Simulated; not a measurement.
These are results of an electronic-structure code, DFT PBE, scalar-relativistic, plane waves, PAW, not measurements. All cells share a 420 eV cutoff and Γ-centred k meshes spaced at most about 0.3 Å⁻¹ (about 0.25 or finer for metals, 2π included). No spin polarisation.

Temperature and zero-point effects are left out.

Two forms of Ga₂Te₃Pd were relaxed alike.

A.

```xyz
6
Lattice="7.2043 0.0000 0.0000 -3.6022 6.2391 0.0000 0.0000 0.0000 3.9199" Properties=species:S:1:pos:R:3 pbc="T T T"
Ga    3.6022    2.0797    0.0000
Ga    0.0000    4.1594    1.9600
Te   -1.8916    5.2515    0.0000
Te    0.0000    1.9752    0.0000
Te    1.8916    5.2515    0.0000
Pd    0.0000    0.0000    1.9600
```

B.

```xyz
6
Lattice="3.8340 2.2136 3.2509 -3.8340 2.2136 3.2509 0.0000 -4.4272 3.2509" Properties=species:S:1:pos:R:3 pbc="T T T"
Ga    0.0000    0.0000    6.2714
Ga    0.0000    0.0000    3.4814
Te   -1.9170    1.1068    1.6255
Te    1.9170    1.1068    1.6255
Te    0.0000   -2.2136    1.6255
Pd    0.0000    0.0000    0.0000
```

Problem. Which is lower in energy, and by how much?

Solution. B is lower, by 90 meV/atom. A has space group P-6m2 (No. 187), 29.4 Å³/atom and no gap on its mesh; B has space group R-3m (No. 166), 27.6 Å³/atom and no gap. Counting Te atoms around Ga and Pd (those within 1.25 times the shortest such distance or 1.15 times the sum of covalent radii, 1.27 where that leaves under three; the shortest distance is added where it exceeds 1.18 times the sum of covalent radii; a slash parts the counts of unlike sites), A has Ga 6/6 from 3.6 Å, Pd 6 and B has Ga 3, Pd 6. The denser one is the lower, and pressure would at first widen the difference. In A, around Ga on its first site lie 6 Te at 3.60 Å and 2 Ga at 3.92 Å; around Te lie 2 Pd at 2.78 Å, 2 Ga at 2.93 Å, 2 Te at 3.42 Å and 2 Ga at 3.60 Å; around Pd lie 6 Te at 2.78 Å; 1 more site not described. In B, around Ga lie 1 Ga at 2.79 Å, 3 Te at 2.89 Å and 1 Pd at 3.48 Å; around Te lie 2 Pd at 2.75 Å and 2 Ga at 2.89 Å; Pd is surrounded by 6 Te at 2.75 Å and 2 Ga at 3.48 Å. Both come from invented guesses.

These runs have no spin–orbit coupling, which can matter for Te. Cells relaxed within their symmetry can be saddle points.
